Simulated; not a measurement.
Computed with DFT PBE, scalar-relativistic, plane waves, PAW. Each cell gets a short relaxation within its symmetry: 420 eV, a coarse mesh through Γ, smearing of 0.2 eV, at most 16 steps to 0.08 eV/Å and 0.8 GPa. No spin polarisation. Energies are free energies per atom, good to about 0.1 eV/atom between metallic cells, end volumes are rough, and groups of ends are read at 0.1 Å.

Two unrelaxed guesses for Si6As:

A.

```yaml
crystal:
  lattice:
    - [0.00000, 4.06364, 4.06364]
    - [4.06364, 0.00000, 4.06364]
    - [4.06364, 4.06364, 0.00000]
  atoms:
    - { symbol: Si, position: [0.35975, 0.64025, 0.64025] }
    - { symbol: Si, position: [0.64025, 0.35975, 0.35975] }
    - { symbol: Si, position: [0.64025, 0.35975, 0.64025] }
    - { symbol: Si, position: [0.35975, 0.64025, 0.35975] }
    - { symbol: Si, position: [0.64025, 0.64025, 0.35975] }
    - { symbol: Si, position: [0.35975, 0.35975, 0.64025] }
    - { symbol: As, position: [0.00000, 0.00000, 0.00000] }
```

B.

```yaml
crystal:
  lattice:
    - [3.84000, 0.00000, 0.00000]
    - [-1.92000, 3.32554, 0.00000]
    - [0.00000, 0.00000, 22.40000]
  atoms:
    - { symbol: Si, position: [0.66667, 0.33333, 0.70310] }
    - { symbol: Si, position: [0.66667, 0.33333, 0.59820] }
    - { symbol: Si, position: [0.00000, 0.00000, 0.73790] }
    - { symbol: Si, position: [0.33333, 0.66667, 0.29690] }
    - { symbol: Si, position: [0.33333, 0.66667, 0.40180] }
    - { symbol: Si, position: [0.00000, 0.00000, 0.26210] }
    - { symbol: Si, position: [0.33333, 0.66667, 0.98260] }
    - { symbol: Si, position: [0.33333, 0.66667, 0.87770] }
    - { symbol: Si, position: [0.66667, 0.33333, 0.01740] }
    - { symbol: Si, position: [0.66667, 0.33333, 0.12230] }
    - { symbol: Si, position: [0.00000, 0.00000, 0.15710] }
    - { symbol: Si, position: [0.00000, 0.00000, 0.84290] }
    - { symbol: As, position: [0.33333, 0.66667, 0.55580] }
    - { symbol: As, position: [0.66667, 0.33333, 0.44420] }
```

Task: Does the order of the two change on relaxation?

Result: As given, B is lower by 11.27 eV/atom. Relaxed, B is lower by 0.65 eV/atom, so the order holds. A goes from Fm-3m at 19.2 Å³/atom to Fm-3m at 25.1 Å³/atom and gains 10.64 eV/atom. B goes from P-3m1 at 20.4 Å³/atom to P-3m1 at 21.5 Å³/atom and gains 0.02 eV/atom. The closest pair in A goes from Si–Si at 1.61 Å to Si–Si at 2.48 Å. At the end: counting Si atoms around As (those within 1.25 times the shortest such distance or 1.15 times the sum of covalent radii), A has As 6 and B has As 3. A holds Si–Si units of three or more atoms (shortest 2.48 Å); B holds Si–Si nets (shortest 2.35 Å).

Weakly bound directions are ill-defined at this level, which has no dispersion term (P-3m1), and this can change margins and order among such cells.

Of two of the runs behind this (PBE cell relaxation; inputs of 7 to 14 atoms), the shorter took 44 s of wall time and the longer 74 s, on one thread of Intel Xeon at 2.5 GHz (Skylake/Cascade Lake). Launch command: `dft run input.yaml --threads 1 --pin off --max-ram 2560MiB --backend cpu --events-out ev --progress --plain --runs-dir out`. The hosts were shared with other jobs. The program was a development build.
